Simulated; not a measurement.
**NiS2: a single-point run**

Aim: a sound single-point run of NiS2. The structure is shown as the input types it. The cell is built on a prototype (3R-MoS2 type) and needn't be the phase found in nature.

Computed with an electronic-structure code (density functional or hybrid calculation with the settings of its input, plane waves (as first typed), unless a step's input says otherwise).

1 further run of the same task is left out (for a known fault of the program).

## Step 1: Starting point

It takes space group R3m (No. 160, trigonal). The conventional cell has a = 3.451 Å, b = 3.451 Å, c = 14.752 Å, α = 90.00°, β = 90.00°, γ = 120.00°. Ni (site symmetry 3m) has 6 S at 2.27 Å as nearest neighbours. S (site symmetry 3m) is surrounded by 1 S at 2.18 Å and 3 Ni at 2.27 Å.

Structure file:

```cif
data_structure
_symmetry_space_group_name_H-M 'P 1'
_symmetry_Int_Tables_number 1
_cell_length_a 5.3056
_cell_length_b 5.3056
_cell_length_c 5.3056
_cell_angle_alpha 37.959
_cell_angle_beta 37.959
_cell_angle_gamma 37.959
_cell_volume 50.72
loop_
_atom_site_label
_atom_site_type_symbol
_atom_site_fract_x
_atom_site_fract_y
_atom_site_fract_z
_atom_site_occupancy
Ni1 Ni 0.99997 0.99997 0.99997 1
S1 S 0.40726 0.40726 0.40726 1
S2 S 0.25944 0.25944 0.25944 1
```

## Step 2: The calculation

Contents of input.yaml:

```yaml
crystal:
  lattice:
    - [1.7255316935, 0.9962361877, 4.9172994827]
    - [-1.7255316935, 0.9962361877, 4.9172994827]
    - [0.0, -1.9924723755, 4.9172994827]
  atoms:
    - { symbol: Ni, position: [-3.14065e-05, -3.14065e-05, -3.14065e-05] }
    - { symbol: S, position: [0.407258717, 0.407258717, 0.407258717] }
    - { symbol: S, position: [0.2594393562, 0.2594393562, 0.2594393562] }
kpoints:
  mp_grid: { grid: [6, 6, 6] }
hamiltonian:
  xc: r2scan
scf:
  occupations: { method: fermi_dirac, width: 0.02 }
  n_extra_bands: 4
  max_iter: 91
output:
  forces: true
  stress: true
  eigenvalues: true
basis:
  ecutwfc: 120
```

Started as:

```console
dft run input.yaml --threads 4 --pin off --max-ram 3686MiB --backend cpu --events-out ev --progress --plain --runs-dir out
```

**Question.** How will this run end, and is anything wrong with its input?

The run converged and reported no error, with warnings (cutoff below recommended). It gives a pressure of -86 GPa, which is large.

The suspect setting: basis.ecutwfc is 120. The basis cutoff is far too low: the plane waves can't represent the orbitals near the cores. The potentials' recommended cutoff is 500 eV.

To check: delete basis.ecutwfc (the default then holds).

Time and hardware: of two timed runs behind this (inputs of 3 atoms), the shorter took 4.8 s of wall time and the longer 12 s, on 4 threads (processor not recorded). Of these: r2SCAN single point, 12 s. The program was a development build.
